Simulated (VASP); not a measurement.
# AlN in VASP: a series of runs

Runs on AlN. Level: PBEsol. Tasks: single point.

All numbers are computed with VASP 6.6.1; they aren't measurements. Logs are shortened: lines on timing, memory, paths and dates and some standing lists are left out, and cuts for length are marked.

**1. Starting point**

The cell holds a slab with vacuum, 2 atoms: a = 3.114 Å, b = 3.114 Å, c = 23.800 Å, α = 90.00°, β = 90.00°, γ = 120.00°.

The cell was built by a generator and needn't be a form met in nature.

**2. Single point, PBEsol**

INCAR reads:

```
PREC     = Accurate       # precision mode
ENCUT    = 520            # plane-wave cutoff, eV
EDIFF    = 1E-6           # SCF threshold, eV
ISMEAR   = 0              # smearing method
SIGMA    = 0.02           # smearing width, eV
LREAL    = F              # projectors in reciprocal space
LASPH    = T              # aspherical terms in the spheres
NELM     = 80             # most SCF steps
ALGO     = Fast           # electronic algorithm
ISIF     = 2              # what is computed and relaxed
LWAVE    = F              # write WAVECAR
LCHARG   = F              # write CHGCAR
LDIPOL   = T            
IDIPOL   = 3            
DIPOL    = 0.5 0.5 0.378
GGA      = PS             # functional
NBANDS   = 11             # bands
```

KPOINTS reads:

```
Automatic mesh
0
Gamma
  9 9 1
```

POSCAR reads:

```
AlN
1.0
    3.1136952740      0.0000002875      0.0000000000
   -1.5568478860      2.6965390632      0.0000000000
    0.0000000000      0.0000000000     23.8000000000
Al N
1 1
Direct
    0.3333333333      0.6666666667      0.3781512605
    0.6666666667      0.3333333333      0.3781512605
```

Potentials or basis: VASP PAW PBE potentials, release 64 (Al, N).

Command:

```console
$ cat potpaw_PBE.64/Al/POTCAR potpaw_PBE.64/N/POTCAR > POTCAR
$ mpirun -np 1 vasp_std > vasp.out
```

OUTCAR:

```text
PREC = Accurate
   ENCUT = 520
   EDIFF = 1E-6
   ISMEAR = 0
   LREAL = F
   LASPH = T
   NELM = 80
   ISIF = 2
   GGA = PS

 ion  position               nearest neighbor table
   1  0.333  0.667  0.378-   2 1.80   2 1.80   2 1.80
   2  0.667  0.333  0.378-   1 1.80   1 1.80   1 1.80

  LATTYP: Found a hexagonal cell.
 ALAT       =     3.1136952740
 C/A-ratio  =     7.6436510017

  Lattice vectors:

 A1 = (   3.1136952740,   0.0000002875,   0.0000000000)
 A2 = (  -1.5568478860,   2.6965390632,   0.0000000000)
 A3 = (   0.0000000000,   0.0000000000,  23.8000000000)

Analysis of symmetry for initial positions (statically):
=====================================================================
 Subroutine PRICEL returns:
 Original cell was already a primitive cell.

 Routine SETGRP: Setting up the symmetry group for a
 hexagonal supercell.

 Subroutine GETGRP returns: Found 12 space group operations
 (whereof  6 operations were pure point group operations)
 out of a pool of 24 trial point group operations.

The static configuration has the point symmetry C_3v.
 The point group associated with its full space group is D_3h.

Analysis of symmetry for dynamics (positions and initial velocities):
=====================================================================
 Subroutine PRICEL returns:
 Original cell was already a primitive cell.

 Routine SETGRP: Setting up the symmetry group for a
 hexagonal supercell.

 Subroutine GETGRP returns: Found 12 space group operations
 (whereof  6 operations were pure point group operations)
 out of a pool of 24 trial point group operations.

The dynamic configuration has the point symmetry C_3v.
 The point group associated with its full space group is D_3h.

 Subroutine INISYM returns: Found 12 space group operations
 (whereof  6 operations are pure point group operations),
 and found     1 'primitive' translations

----------------------------------------------------------------------------------------

                                     Primitive cell

  volume of cell :     199.8296

  direct lattice vectors                    reciprocal lattice vectors
     3.113695274  0.000000288  0.000000000     0.321161790  0.185422885  0.000000000
    -1.556847886  2.696539063  0.000000000    -0.000000034  0.370845711  0.000000000
     0.000000000  0.000000000 23.800000000     0.000000000  0.000000000  0.042016807

  length of vectors
     3.113695274  3.113695274 23.800000000     0.370845711  0.370845711  0.042016807

  position of ions in fractional coordinates (direct lattice)
     0.333333333  0.666666667  0.378151260
     0.666666667  0.333333333  0.378151260

  ion indices of the primitive-cell ions
   primitive index   ion index
                 1           1
                 2           2

----------------------------------------------------------------------------------------

 KPOINTS: Automatic mesh

Automatic generation of k-mesh.
 Grid dimensions read from file:
 generate k-points for:    9    9    1

 Generating k-lattice:

  Cartesian coordinates                     Fractional coordinates (reciprocal lattice)
     0.035684643  0.020602543  0.000000000     0.111111111  0.000000000  0.000000000
    -0.000000004  0.041205079  0.000000000    -0.000000000  0.111111111  0.000000000
     0.000000000  0.000000000  0.042016807     0.000000000  0.000000000  1.000000000

  Length of vectors
     0.041205079  0.041205079  0.042016807

  Shift w.r.t. Gamma in fractional coordinates (k-lattice)
     0.000000000  0.000000000  0.000000000

 Subroutine IBZKPT returns following result:
 ===========================================

 Found     12 irreducible k-points:

 Following reciprocal coordinates:
            Coordinates               Weight
  0.000000  0.000000  0.000000      1.000000
  0.111111 -0.000000  0.000000      6.000000
  0.222222 -0.000000  0.000000      6.000000
  0.333333  0.000000  0.000000      6.000000
  0.444444 -0.000000  0.000000      6.000000
  0.111111  0.111111  0.000000      6.000000
  0.222222  0.111111  0.000000     12.000000
  0.333333  0.111111  0.000000     12.000000
  0.444444  0.111111  0.000000      6.000000
  0.222222  0.222222  0.000000      6.000000
  0.333333  0.222222  0.000000     12.000000
  0.333333  0.333333  0.000000      2.000000
   k-points           NKPTS =     12   k-points in BZ     NKDIM =     12   number of bands    NBANDS=     11
   number of dos      NEDOS =    301   number of ions     NIONS =      2
   total plane-waves  NPLWV = 103680
   dimension x,y,z NGX =    24 NGY =   24 NGZ =  180
   dimension x,y,z NGXF=    48 NGYF=   48 NGZF=  360
   ions per type =               1   1
   NGX,Y,Z   is equivalent  to a cutoff of  12.81, 12.81, 12.57 a.u.
   NGXF,Y,Z  is equivalent  to a cutoff of  25.63, 25.63, 25.15 a.u.
 SYSTEM =  unknown system
   PREC   = accura    normal or accurate (medium, high low for compatibility)
   ISTART =      0    job   : 0-new  1-cont  2-samecut
   ICHARG =      2    charge: 1-file 2-atom 10-const
   ISPIN  =      1    spin polarized calculation?
   LNONCOLLINEAR =      F non collinear calculations
   LSORBIT =      F    spin-orbit coupling
   LASPH  =      T    aspherical Exc in radial PAW
   ENCUT  =  520.0 eV  38.22 Ry    6.18 a.u.   5.79  5.79 44.25*2*pi/ulx,y,z
   NELM   =     80;   NELMIN=  2; NELMDL= -5     # of ELM steps
   EDIFF  = 0.1E-05   stopping-criterion for ELM
   LREAL  =      F    real-space projection
   EDIFFG = 0.1E-04   stopping-criterion for IOM
   NSW    =      0    number of steps for IOM
   IBRION =     -1    ionic relax: 0-MD 1-quasi-New 2-CG
   NFREE  =      0    steps in history (QN), initial steepest desc. (CG)
   ISIF   =      2    stress and relaxation
   ISYM   =      2    0-nonsym 1-usesym 2-fastsym
   POTIM  = 0.5000    time-step for ionic-motion
   TEBEG  =    0.0;   TEEND  =   0.0 temperature during run
   PSTRESS=    0.0 pullay stress
   NELECT =       8.0000    total number of electrons
   NUPDOWN=      -1.0000    fix difference up-down
   EMIN   =  10.00;   EMAX   =-10.00  energy-range for DOS
   EFERMI =   0.00;   METHOD = LEGACY
   ISMEAR =     0;   SIGMA  =   0.02  broadening in eV -4-tet -1-fermi 0-gaus
   EFERMI_NEDOS =   21; number of points for ismear=-14 and -15
   IALGO  =     68    algorithm
   IMIX   =      4    mixing-type and parameters
     AMIX     =   0.40;   BMIX     =  1.00
     AMIX_MAG =   1.60;   BMIX_MAG =  1.00
  volume/ion in A,a.u.               =      99.91       674.26
  Fermi-wavevector in a.u.,A,eV,Ry     =   0.560039  1.058320  4.267380  0.313644
  Thomas-Fermi vector in A             =   1.595743
   LORBIT       =      0    0 simple, 1 ext, 2 COOP (PROOUT), +10 PAW based schemes
   GGA     = PS    functional components
   LHFCALC =     F    Hartree Fock is set to
   AEXX    =    0.0000 exact exchange contribution
   IVDW    =     0    specifies the selected vdW correction
   LEPSILON=     F    determine dielectric tensor
   LRPA    =     F    only Hartree local field effects (RPA)
 non-spin polarized calculation
 RMM-DIIS sequential band-by-band and
 Gauss-broadening in eV      SIGMA  =   0.02
  energy-cutoff  :      520.00
  volume of cell :      199.83
 maximum number of plane-waves:      5407
 NGX is ok and might be reduce to    24
   NGX = 11   NGY = 11   NGZ = 89

 dipolmoment           0.000000      0.000000     -0.000000 electrons x Angstroem

 number of electron       7.9999998 magnetization

 dipolmoment           0.000000      0.000000      0.000001 electrons x Angstroem

 Free energy of the ion-electron system (eV)
  ---------------------------------------------------
  ext. energy  EPLUGINS =         0.00000000
  ---------------------------------------------------
  free energy    TOTEN  =       -14.45398267 eV

  energy without entropy =      -14.45398267  energy(sigma->0) =      -14.45398267

 E-fermi :  -4.1237     XC(G=0):  -1.7703

 val. band max:       -4.2222427056   @ k =   0.3333   0.3333   0.0000
 cond. band min:      -1.2406145746   @ k =   0.0000   0.0000   0.0000
 fundamental gap:      2.9816281311
 Fermi energy:        -4.1237275210

 k-point     1 :       0.0000    0.0000    0.0000
  band No.  band energies     occupation
      1     -17.8850      2.00000
      2      -6.5230      2.00000
      3      -4.9136      2.00000
      4      -4.9136      2.00000
      5      -1.2406      0.00000
      6       0.8013      0.00000
      7       1.1798      0.00000
      8       1.7103      0.00000
      9       1.7575      0.00000
     10       2.9127      0.00000
     11       3.0168      0.00000

 k-point     2 :       0.1111   -0.0000    0.0000
  band No.  band energies     occupation
      1     -17.7502      2.00000
      2      -6.3526      2.00000
      3      -5.5620      2.00000
      4      -5.0115      2.00000
      5      -0.8024      0.00000
      6       0.9986      0.00000
      7       1.4440      0.00000
      8       1.9824      0.00000
      9       2.0030      0.00000
     10       3.1896      0.00000
     11       3.2142      0.00000

 k-point     3 :       0.2222   -0.0000    0.0000
  band No.  band energies     occupation
      1     -17.3792      2.00000
      2      -6.8793      2.00000
      3      -5.8702      2.00000
      4      -5.2445      2.00000
      5       0.1125      0.00000
      6       1.4737      0.00000
      7       2.2168      0.00000
      8       2.6244      0.00000
      9       2.7965      0.00000
     10       3.6437      0.00000
     11       5.3297      0.00000

 k-point     4 :       0.3333    0.0000    0.0000
  band No.  band energies     occupation
      1     -16.8886      2.00000
      2      -8.1687      2.00000
      3      -5.4877      2.00000
      4      -5.1904      2.00000
      5       1.1698      0.00000
      6       1.6171      0.00000
      7       3.4265      0.00000
      8       3.6394      0.00000
      9       3.7519      0.00000
     10       4.4639      0.00000
     11       4.4811      0.00000

 k-point     5 :       0.4444   -0.0000    0.0000
  band No.  band energies     occupation
      1     -16.5103      2.00000
      2      -8.9833      2.00000
      3      -5.6360      2.00000
      4      -4.6139      2.00000
      5       1.1796      0.00000
      6       1.8719      0.00000
      7       3.9896      0.00000
      8       5.0550      0.00000
      9       5.2737      0.00000
     10       5.7300      0.00000
     11       5.8450      0.00000
[... 43 lines left out ...]
 k-point     9 :       0.4444    0.1111    0.0000
  band No.  band energies     occupation
      1     -16.4110      2.00000
      2      -8.9630      2.00000
      3      -6.1153      2.00000
      4      -4.4596      2.00000
      5       1.2214      0.00000
      6       2.4618      0.00000
      7       4.2575      0.00000
      8       5.3642      0.00000
      9       6.0264      0.00000
     10       6.5454      0.00000
     11       6.6036      0.00000

 k-point    10 :       0.2222    0.2222    0.0000
  band No.  band energies     occupation
      1     -16.6558      2.00000
      2      -8.2039      2.00000
      3      -6.4301      2.00000
      4      -4.8518      2.00000
      5       1.7066      0.00000
      6       2.0783      0.00000
      7       4.2515      0.00000
      8       4.3358      0.00000
      9       4.6081      0.00000
     10       4.8480      0.00000
     11       6.1165      0.00000

 k-point    11 :       0.3333    0.2222    0.0000
  band No.  band energies     occupation
      1     -16.3577      2.00000
      2      -8.5339      2.00000
      3      -7.0015      2.00000
      4      -4.3864      2.00000
      5       1.5961      0.00000
      6       3.2506      0.00000
      7       4.5364      0.00000
      8       4.7695      0.00000
      9       5.9942      0.00000
     10       6.1091      0.00000
     11       6.3885      0.00000

 k-point    12 :       0.3333    0.3333    0.0000
  band No.  band energies     occupation
      1     -16.2542      2.00000
      2      -8.0549      2.00000
      3      -7.8793      2.00000
      4      -4.2222      2.00000
      5       1.8188      0.00000
      6       3.9420      0.00000
      7       4.0449      0.00000
      8       4.9234      0.00000
      9       6.5740      0.00000
     10       7.4665      0.00000
     11       7.8892      0.00000

------------------------ aborting loop because EDIFF is reached ----------------------------------------

 vacuum level on the upper side and lower side of the slab       (xc-potential included)        -0.009        -0.009

  FORCE on cell =-STRESS in cart. coord.  units (eV):
  Direction    XX          YY          ZZ          XY          YZ          ZX
  --------------------------------------------------------------------------------------
  -------------------------------------------------------------------------------------
  Total        0.0346403      0.0346403     -0.0107634     -0.0000000      0.0000000      0.0000000
  in kB        0.2777363      0.2777363     -0.0862983     -0.0000000      0.0000000      0.0000000
  external PRESSURE =       0.1563915 kB  Pullay stress =       0.0000000 kB

 VOLUME and BASIS-vectors are now :
 -----------------------------------------------------------------------------
  energy-cutoff  :      520.00
  volume of cell :      199.83
      direct lattice vectors                 reciprocal lattice vectors
     3.113695274  0.000000288  0.000000000     0.321161790  0.185422885  0.000000000
    -1.556847886  2.696539063  0.000000000    -0.000000034  0.370845711  0.000000000
     0.000000000  0.000000000 23.800000000     0.000000000  0.000000000  0.042016807

 POSITION                                       TOTAL-FORCE (eV/Angst)
 -----------------------------------------------------------------------------------
     -0.00000      1.79769      9.00000         0.000000     -0.000000     -0.000000
      1.55685      0.89885      9.00000        -0.000000      0.000000      0.000000
 -----------------------------------------------------------------------------------
    total drift:                               -0.000001      0.000001     -0.000016

  FREE ENERGIE OF THE ION-ELECTRON SYSTEM (eV)
  ---------------------------------------------------
  free  energy   TOTEN  =       -14.4539826739 eV

  energy  without entropy=      -14.4539826739  energy(sigma->0) =      -14.45398267

 vacuum level on the upper side and lower side of the slab         1.182         1.182
```

It took 32 s on 1 thread of Intel Xeon 6975P-C (Granite Rapids), shared host; peak memory 0.29 GiB.

What came out:

```
Free energy            : -14.4540 eV
Band gap on the k mesh : 2.98 eV, indirect (least direct gap 3.67 eV)
```

Caveat: the PAW data sets were made with another functional, which shifts forces and pressure a little.

(Part 1 of 2 ends here.)
